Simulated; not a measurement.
## GaAs: rattling a relaxed structure

The cell was found from a structure generator's guess, not taken from experiment.

The calculation used an electronic-structure code, DFT PBE, scalar-relativistic, plane waves, PAW. Plane waves to 420 eV, a k mesh through Γ of 6×6×10 on the computed 8-atom cell and Gaussian smearing (0.01 eV); no spin polarisation.

The cell below (8 atoms, space group P4_2/mnm (No. 136)) is relaxed within its symmetry.

```cif
data_structure
_symmetry_space_group_name_H-M 'P 1'
_symmetry_Int_Tables_number 1
_cell_length_a 7.0248
_cell_length_b 7.0248
_cell_length_c 4.0614
_cell_angle_alpha 90.000
_cell_angle_beta 90.000
_cell_angle_gamma 90.000
_cell_volume 200.42
loop_
_atom_site_label
_atom_site_type_symbol
_atom_site_fract_x
_atom_site_fract_y
_atom_site_fract_z
_atom_site_occupancy
Ga1 Ga 0.67599 0.67599 0.00000 1
Ga2 Ga 0.82401 0.17599 0.50000 1
Ga3 Ga 0.32401 0.32401 0.00000 1
Ga4 Ga 0.17599 0.82401 0.50000 1
As1 As 0.81822 0.81822 0.50000 1
As2 As 0.68178 0.31822 0.00000 1
As3 As 0.18178 0.18178 0.50000 1
As4 As 0.31822 0.68178 0.00000 1
```

For the test it was strained at random (σ = 1.5 % a component), the atoms were moved at random (σ = 0.05 Å), and all was relaxed again on a coarse 6×4×4 mesh (in the run’s order of axes) with 0.20 eV smearing, with no symmetry imposed.

Q: What happens?

A: It returns, within 1 meV/atom of the unmoved cell on that mesh and with the same symmetry when read at 0.1 Å (Pnnm at 0.01 Å, so small strains and shifts remain). No instability shows in this cell; modes of other wave vectors, which need another repeat, aren't tested.

Wall-clock times with 8 atoms in the input, where recorded: PBE single point, 4 s; PBE cell relaxation (2 runs), 23 s to 1.8 min each. They ran on 4 threads of Arm Neoverse V2. Launch command: `dft run input.yaml --threads 4 --pin off --max-ram 8192MiB --backend cpu --events-out ev --progress --plain --runs-dir out`. Each time covers all that its run computed. The hosts were shared, so the times are rough. The program was a development build.
